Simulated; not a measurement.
A relaxation computed with an electronic-structure code, from input to last step.

```yaml
crystal:
  lattice:
    - [6.9187588621, 0.0, 0.0]
    - [0.0, 6.9187588621, 0.0]
    - [0.0, 0.0, 6.9187588621]
  atoms:
    - { symbol: Pb, position: [0.0, 0.5, 0.5] }
    - { symbol: Pb, position: [0.0, 0.5, 0.0] }
    - { symbol: Pb, position: [0.5, 0.0, 0.5] }
    - { symbol: Pb, position: [0.0, 0.0, 0.5] }
    - { symbol: Pb, position: [0.5, 0.0, 0.0] }
    - { symbol: Pb, position: [0.5, 0.5, 0.0] }
    - { symbol: Cl, position: [0.25, 0.25, 0.25] }
    - { symbol: Cl, position: [0.25, 0.75, 0.75] }
    - { symbol: Cl, position: [0.75, 0.75, 0.25] }
    - { symbol: Cl, position: [0.75, 0.25, 0.75] }
basis:
  ecutwfc: 420
kpoints:
  mp_grid: { grid: [4, 4, 4] }
hamiltonian:
  xc: pbe
scf:
  occupations: { method: gaussian, width: 0.1 }
  lower_state_search: "off"
output:
  forces: true
  stress: true
  eigenvalues: true
relax:
  adjacent_minimum: "off"
  f_tol: 0.04
  max_steps: 70
  cell: { stress_tol: 0.4 }
```

```bash
dft run input.yaml --threads 1 --pin off --max-ram 2560MiB --backend cpu --events-out ev --progress --plain --runs-dir out
```

Computed with DFT PBE, scalar-relativistic, plane waves, PAW.

Of 3 frames 3 are shown, positions in Å and forces in eV/Å; the SCF threshold varies from step to step. Steps run on the plane waves of an earlier cell, with a Pulay correction in the pressure. The basis is chosen afresh for the last frame, the zero of the energies, and at times for earlier ones too; energy and pressure step there, also at an unchanged geometry.

```xyz
10
Lattice="6.9188 0.0000 0.0000 0.0000 6.9188 0.0000 0.0000 0.0000 6.9188" Properties=species:S:1:pos:R:3:forces:R:3 pbc="T T T" step=1 free_energy_over_end_meV_per_atom=60.23 pressure_GPa=4.45
Pb    0.0000    3.4594    3.4594    0.0000    0.0000    0.0000
Pb    0.0000    3.4594    0.0000    0.0000    0.0000    0.0000
Pb    3.4594    0.0000    3.4594    0.0000    0.0000    0.0000
Pb    0.0000    0.0000    3.4594    0.0000    0.0000    0.0000
Pb    3.4594    0.0000    0.0000    0.0000    0.0000    0.0000
Pb    3.4594    3.4594    0.0000    0.0000    0.0000    0.0000
Cl    1.7297    1.7297    1.7297    0.0000    0.0000    0.0000
Cl    1.7297    5.1891    5.1891    0.0000    0.0000    0.0000
Cl    5.1891    5.1891    1.7297    0.0000    0.0000    0.0000
Cl    5.1891    1.7297    5.1891    0.0000    0.0000    0.0000
10
Lattice="7.2489 0.0000 0.0000 0.0000 7.2489 0.0000 0.0000 0.0000 7.2489" Properties=species:S:1:pos:R:3:forces:R:3 pbc="T T T" step=2 free_energy_over_end_meV_per_atom=0.39 pressure_GPa=-0.01
Pb    0.0000    3.6244    3.6244    0.0000    0.0000    0.0000
Pb    0.0000    3.6244    0.0000    0.0000    0.0000    0.0000
Pb    3.6244    0.0000    3.6244    0.0000    0.0000    0.0000
Pb    0.0000    0.0000    3.6244    0.0000    0.0000    0.0000
Pb    3.6244    0.0000    0.0000    0.0000    0.0000    0.0000
Pb    3.6244    3.6244    0.0000    0.0000    0.0000    0.0000
Cl    1.8122    1.8122    1.8122    0.0000    0.0000    0.0000
Cl    1.8122    5.4367    5.4367    0.0000    0.0000    0.0000
Cl    5.4367    5.4367    1.8122    0.0000    0.0000    0.0000
Cl    5.4367    1.8122    5.4367    0.0000    0.0000    0.0000
10
Lattice="7.2489 0.0000 0.0000 0.0000 7.2489 0.0000 0.0000 0.0000 7.2489" Properties=species:S:1:pos:R:3:forces:R:3 pbc="T T T" step=3 free_energy_over_end_meV_per_atom=0.00 pressure_GPa=-0.01
Pb    0.0000    3.6244    3.6244    0.0000    0.0000    0.0000
Pb    0.0000    3.6244    0.0000    0.0000    0.0000    0.0000
Pb    3.6244    0.0000    3.6244    0.0000    0.0000    0.0000
Pb    0.0000    0.0000    3.6244    0.0000    0.0000    0.0000
Pb    3.6244    0.0000    0.0000    0.0000    0.0000    0.0000
Pb    3.6244    3.6244    0.0000    0.0000    0.0000    0.0000
Cl    1.8122    1.8122    1.8122    0.0000    0.0000    0.0000
Cl    1.8122    5.4367    5.4367    0.0000    0.0000    0.0000
Cl    5.4367    5.4367    1.8122    0.0000    0.0000    0.0000
Cl    5.4367    1.8122    5.4367    0.0000    0.0000    0.0000
```

The start puts this composition into another compound's structure type, which needn't suit it. At the end the space group is Pn-3m (tolerance 0.05 Å).

It took 34 s on 1 thread of AMD EPYC 7B13 (Zen 3), on a shared host, peak memory 0.7 GiB.

The k mesh is coarse. Spin–orbit coupling is left out, which can shift energies with elements as heavy as these.